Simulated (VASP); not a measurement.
# Zn: electric field gradients, by functional and GGA

Zn, P6_3/mmc (no. 194), 2 atoms in the cell.

| Functional | GGA | LASPH | Vzz of Zn (V/Å²) | Time (s) |
|---|---|---|---|---|
| LDA | CA | True | 40.51 | 16 |
| PBE | PE | True | 39.00 | 18 |
| PBEsol | PS | True | 38.73 | 18 |
| RPBE | RP | True | 38.75 | 18 |
| r2SCAN | default | True | 42.43 | 122 |
| SCAN | default | True | 45.73 | 198 |
| TPSS | default | True | 36.08 | 121 |
| PBE | PE | False | 38.90 | 19 |

## Input of the first row

INCAR:
```
ALGO = Normal
EDIFF = 1E-7
ENCUT = 450
GGA = CA
ISMEAR = 1
KPAR = 2
LASPH = True
LCHARG = False
LEFG = True
LREAL = False
LWAVE = False
NELM = 120
PREC = Accurate
QUAD_EFG = 150
SIGMA = 0.1
```

KPOINTS:
```
k-points
0
Gamma
  19 19 9
```

POSCAR:
```
Zn
1.0
    2.6700000000      0.0000000000      0.0000000000
   -1.3350000000      2.3122878281      0.0000000000
    0.0000000000      0.0000000000      4.9660000000
Zn
2
Direct
    0.6666666667      0.3333333333      0.7500000000
    0.3333333333      0.6666666667      0.2500000000
```

Commands:
```
cat potpaw_LDA.64/Zn/POTCAR > POTCAR
mpirun -np 2 vasp_std > vasp.out
```

Changes of the last row against the first:
```
- GGA = CA
- LASPH = True
+ GGA = PE
+ LASPH = False
- cat potpaw_LDA.64/Zn/POTCAR > POTCAR
+ cat potpaw_PBE.64/Zn/POTCAR > POTCAR
```

VASP 6.6.1 took 16 s on 2 cores (Intel Xeon Platinum 8488C (Sapphire Rapids)), a shared host.
